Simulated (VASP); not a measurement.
Input of a VASP 6.6.1 run:

INCAR

```
SYSTEM = Cs2O
PREC = Accurate ; ENCUT = 520
EDIFF = 1E-8 ; ISMEAR = -1
SIGMA = 0.02 ; LREAL = .False.
LASPH = .True. ; NELM = 100
ALGO = Fast ; ISIF = 2
LWAVE = .False. ; LCHARG = .False.
GGA = PE ; LEFG = .True.
ISYM = 0 ; NBANDS = 19
```

File KPOINTS:

```
Automatic mesh
0
Gamma
  5 5 5
  0 0 0
```

The input POSCAR:

```
Cs2O
1.0
    2.1279991083      1.2286008580      6.3300000000
   -2.1279991083      1.2286008580      6.3300000000
    0.0000000000     -2.4572017160      6.3300000000
Cs O
2 1
Direct
    0.2557876714      0.2557876714      0.2557876714
    0.7442123286      0.7442123286      0.7442123286
    0.0000000000      0.0000000000      0.0000000000
```

Potentials or basis: VASP PAW PBE potentials, release 64 (Cs_sv, O).

Run with:

```bash
$ cat potpaw_PBE.64/Cs_sv/POTCAR potpaw_PBE.64/O/POTCAR > POTCAR
$ mpirun -np 1 vasp_std > vasp.out
```

Question: Predict the largest force.

Answer: 0.045 eV/Å.

Question: What does it give for the band gap on the k mesh?

Answer: 1.20 eV, indirect (least direct gap 1.74 eV).

Question: Predict the pressure.

Answer: 1.1 GPa.

Electric field gradients, principal values (V/Å²):
```tsv
atom	Vxx	Vyy	Vzz
1 Cs	-34.347	-34.347	68.694
2 Cs	-34.347	-34.347	68.694
3 O	-1.554	-1.554	3.108
```

Caveat: spin-orbit coupling is left out, which moves the levels of the heavy elements; an odd mesh through Γ misses points on the zone boundary, where band edges often lie.

Cost: the VASP run behind this (3 atoms in its input) took 6 min on one MPI rank of Intel Xeon Platinum 8488C (Sapphire Rapids). The host was shared, so the time is rough.
